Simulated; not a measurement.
Input

```yaml
crystal:
  lattice:
    - [0.0, 1.6868336606, 1.6868336606]
    - [1.6868336606, 0.0, 1.6868336606]
    - [1.6868336606, 1.6868336606, 0.0]
  atoms:
    - { symbol: Fe, position: [0.0, 0.0, 0.0] }
hamiltonian:
  xc: revpbe
  pseudopotentials:
    kind: paw
    paw:
      Fe: "pseudopotentials/Fe.paw"
basis:
  ecutwfc: 420
  fft_grid_basis: typed
kpoints:
  mp_grid: { grid: [17, 17, 17], shift: [0, 0, 0] }
magnetization:
  spin_polarized: false
scf:
  occupations: { method: fermi_dirac, width: 0.1 }
  lower_state_search: "off"
output:
  stress: true
```

and its output:

```
Engine: dft, x86_64-unknown-linux-gnu
Pseudopotentials: kind: paw
Pseudopotential: Fe, paw, valence charge 16, recommended cutoff 420 eV (normal) 
Functional definition: revPBE
  parameter kappa = 1.245
  parameter beta = 0.06672455060314922
  exchange = pbe_x(kappa = kappa, mu = beta*pi^2/3)
  correlation = pbe_c(beta = beta)
Crystal: 1 atoms, lattice volume = 9.599 Å³
Basis set: ecut = 420 eV, 169 PW (Γ)
Bands: 12, of which v1, the nominal top of the filled ones, is band 8 counted from 1 (7 counted from 0)
Symmetry: 48 space group operations
Space group: Fm-3m (ITA 225), of the structure as read, at distance tolerance 2.1e-5 Å
k-points: 165 of 4913
Non-local potential: Fe, projectors of the file, l = 0: 3, l = 1: 2, l = 2: 3, l = 3: 1
PAW form: soft (Blöchl's): semilocal exchange-correlation on the pseudo side does not see the compensation charge
PAW frozen core: Fe, regenerated for the run's functional, and the local potential with it (the file was generated under x = pbe(κ = 0.804, μ = 0.2195149727645171), c = pbe(β = 0.06672455060314922))
PAW one-centre angular grid: Fe, 590 points (default); XC on 64 Gauss nodes
Initial density: superposition of atomic densities (neutral atoms: chi_scale 0, normalization atom), corrected by the library's trained network
Initial wavefunctions: pseudopotential atomic-orbital guess
Functional: x = revpbe(κ = 1.245, μ = 0.2195149727645171), c = pbe(β = 0.06672455060314922)
SCF iter   1: F=—  HF=-4483.644504 eV  |F-HF|=—  |Δ(HF+E_count)|=         —  Δρ=5.21e-3  dr2=1.42e-3  ethr=1.77e-3  ⟨swp⟩=5.0  Hψ=10609  notcnv=0
SCF iter   2: F=—  HF=-4483.644221 eV  |F-HF|=—  |Δ(HF+E_count)|=   2.83e-4  Δρ=3.99e-3  dr2=6.65e-4  ethr=8.89e-6  ⟨swp⟩=2.4  Hψ=4307  notcnv=0
SCF iter   3: F=—  HF=-4483.644024 eV  |F-HF|=—  |Δ(HF+E_count)|=   1.98e-4  Δρ=1.48e-3  dr2=7.23e-5  ethr=4.16e-6  ⟨swp⟩=2.6  Hψ=3109  notcnv=0
SCF iter   4: F=—  HF=-4483.644014 eV  |F-HF|=—  |Δ(HF+E_count)|=   1.04e-5  Δρ=2.81e-4  dr2=3.53e-6  ethr=4.52e-7  ⟨swp⟩=2.0  Hψ=3274  notcnv=0
iter 5 did not close the SCF: its close was put off for the readings that it lacked (scf_convergence_deferred on its scf_iter line)
SCF iter   5: F=-4483.644014 eV  HF=-4483.644014 eV  |F-HF|=1.46e-9  |Δ(HF+E_count)|=   2.52e-7  Δρ=2.50e-5  dr2=2.64e-8  ethr=2.20e-8  ⟨swp⟩=2.5  Hψ=2576  notcnv=0
SCF iter   6: F=-4483.644014 eV  HF=-4483.644014 eV  |F-HF|=3.09e-11  |Δ(HF+E_count)|=   1.00e-8  Δρ=1.19e-6  dr2=6.08e-11  ethr=1.65e-10  ⟨swp⟩=3.0  Hψ=7490  notcnv=0
SCF 1 converged in 6 iterations: F = -4483.644014 eV  dr2 = 6.08e-11
SCF converged after 6 iterations
Free energy (F): -4483.644014 eV
Harris-Foulkes:  -4483.644014 eV  (|F-HF|=3.09e-11)
Internal energy: -4483.590016 eV  (E = F + TS)
E sigma→0 (E₀):  -4483.617015 eV
Entropy (-TS):   -0.053998 eV (-53.998 meV/atom)
Fermi energy:    22.679619 eV
--- Per-component energies (eV) ---
  E_band       = -152.478032
  E_kinetic    = 357.588567
  E_local      = -1849.816063  (includes V_loc(G=0)·N_el)
  E_nonlocal   = 212.306275
  E_hartree    = 788.502199
  E_xc         = -120.347924
  E_vxc        = -155.039004  (∫ρ·V_xc dr)
  E_paw        = -1366.916350  (= ΣΔE_a)
  E_vpaw       = -294.523681  (= ΣTr[D̂ρ^β])
  E_aug_tail   = 0.001052  (compensation charges beyond the density's cutoff)
  E_ewald      = -2504.873455
  E_core_change = -0.034316  (= ΣΔE_core)
  E_smearing   = -0.053998  (= −TS)
  E_closure    = 0.000000  (closes the sum)
  Σ components = -4483.644014   (vs F -4483.644014, Δ=0.00e0)
--- Stress (GPa, compression-positive) ---
       27.388488       0.000000       0.000000
       -0.000000      27.388488       0.000000
       -0.000000       0.000000      27.388488
  P = ⅓ Tr σ = 27.3885 GPa (273.885 kbar)
```

Cost: the revPBE equation of state behind this needed 0.79 s of wall time on 2 threads (processor not recorded). The program was a development build.
